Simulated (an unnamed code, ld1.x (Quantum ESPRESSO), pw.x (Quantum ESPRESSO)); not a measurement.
# Equation-of-state test of one PAW potential (magnesium)

```
Element                 : magnesium
Generator               : ld1.x (Quantum ESPRESSO) 7.5
Type                    : PAW
Functional              : PBE
Relativity              : scalar-relativistic
Frozen core             : [Ne]
Valence charge          : 2
Reference configuration : 3s2 3p0
Partial waves           : 3s (bound): rcut 2.00, rcutus 2.70 bohr; 3s channel at 0.8 Ry: rcut 2.00, rcutus 2.70 bohr; 3p (bound, empty): rcut 3.25, rcutus 3.90 bohr; 3p channel at 3.25 Ry: rcut 3.25, rcutus 3.90 bohr; 3d channel at 0.15 Ry: rcut 2.95, rcutus 4.10 bohr
Local potential         : all-electron potential smoothed inside 2.10 bohr (lloc = -1)
Core correction         : Bessel-smoothed model core, default radius (core density twice the valence density)
Augmentation charge     : PSQ, inside the norm-conserving radii
```

Crystal test: diamond Mg in pw.x 7.5, no spin, 8³ k-points, Fermi–Dirac smearing 0.01 Ry, cutoffs 40/320 Ry. The reference is all-electron LAPW (unnamed code) with the same functional, mesh and smearing; V0 and B0 come from Birch–Murnaghan fits to the pressures at five volumes. Errors are pseudo minus all-electron; Δ is the rms difference of the E(V) curves that follow from these fits, minima aligned, over ±6 % about the mean V0. Mesh and smearing are coarse, so the numbers serve the comparison and aren't converged zero-temperature values; the lattice is a test structure that the element need not adopt.

All-electron: a0 = 6.869 Å (V0 = 40.52 Å³/atom), B0 = 10.6 GPa.

**Question.** How far does the potential miss the all-electron equation of state?

**Answer.** mean pressure error (GPa): -0.07; a0 (Å): 6.854; a0 error (%): -0.22; B0 error (%): +5.6; Δ (meV/atom): 0.6. The largest radius (4.10 bohr) exceeds half the bond length (2.81 bohr), so the spheres overlap, which is one possible source of error among others.

```tsv
V (Å³/atom)	P all-electron (GPa)	P pseudo (GPa)
38.538	0.59	0.54
39.552	0.27	0.20
40.566	-0.01	-0.08
41.580	-0.26	-0.34
42.594	-0.48	-0.56
```

**Question.** At the middle volume, how do free energy and pressure move when the wave cutoff is lowered (ecutrho held at 320 Ry)?

**Answer.**

| cutoff (Ry) | shift of F (meV/atom) | shift of P (GPa) |
| --- | --- | --- |
| 18 | +0.1 | -0.00 |
| 24 | +0.0 | +0.00 |
| 32 | +0.0 | +0.00 |

Input at the middle volume:

```
&control
  calculation='scf', prefix='x', pseudo_dir='./', outdir='./tmp', tstress=.true., disk_io='low'
/
&system
  ibrav=0, nat=2, ntyp=1, ecutwfc=40, ecutrho=320, nbnd=9,
  occupations='smearing', smearing='fd', degauss=0.01
/
&electrons
  conv_thr=1e-09, mixing_beta=0.4, electron_maxstep=70
/
ATOMIC_SPECIES
Mg 1.0 Mg.UPF
CELL_PARAMETERS angstrom
  0.00000000 3.43600718 3.43600718
  3.43600718 0.00000000 3.43600718
  3.43600718 3.43600718 0.00000000
ATOMIC_POSITIONS crystal
Mg 0.0000 0.0000 0.0000
Mg 0.2500 0.2500 0.2500
K_POINTS automatic
8 8 8 0 0 0
```

```bash
pw.x < Mg.scf.in > Mg.scf.out
```

Lines of the output:

```
Message from routine setup:
     using ibrav=0 with symmetry is DISCOURAGED, use correct ibrav instead
     lattice parameter (alat)  =       9.1826  a.u.
     unit-cell volume          =     547.5059 (a.u.)^3
     number of electrons       =         4.00
     number of Kohn-Sham states=            9
     kinetic-energy cutoff     =      40.0000  Ry
     charge density cutoff     =     320.0000  Ry
     scf convergence threshold =      1.0E-09
     Exchange-correlation= SLA  PW   PBX  PBC
     number of k points=    29  Fermi-Dirac smearing, width (Ry)=  0.0100
     iteration #  1     ecut=    40.00 Ry     beta= 0.40
     total energy              =     -67.12543413 Ry
     estimated scf accuracy    <       0.00344490 Ry
     iteration #  2     ecut=    40.00 Ry     beta= 0.40
     total energy              =     -67.12581403 Ry
     estimated scf accuracy    <       0.00110008 Ry
     iteration #  3     ecut=    40.00 Ry     beta= 0.40
     total energy              =     -67.12589739 Ry
     estimated scf accuracy    <       0.00002247 Ry
     iteration #  4     ecut=    40.00 Ry     beta= 0.40
     total energy              =     -67.12589934 Ry
     estimated scf accuracy    <       0.00000009 Ry
     iteration #  5     ecut=    40.00 Ry     beta= 0.40
     total energy              =     -67.12589939 Ry
     estimated scf accuracy    <          4.3E-09 Ry
     iteration #  6     ecut=    40.00 Ry     beta= 0.40
     the Fermi energy is     0.6363 ev
!    total energy              =     -67.12589939 Ry
     estimated scf accuracy    <          5.6E-10 Ry
     smearing contrib. (-TS)   =      -0.00569793 Ry
     convergence has been achieved in   6 iterations
          total   stress  (Ry/bohr**3)                   (kbar)     P=       -0.84
```

The run at the middle volume (29 k-points, 6 iterations) took about 11 s on one core of a shared host (Intel(R) Xeon(R) 6975P-C, 192 threads, 1512 GiB, load 83).
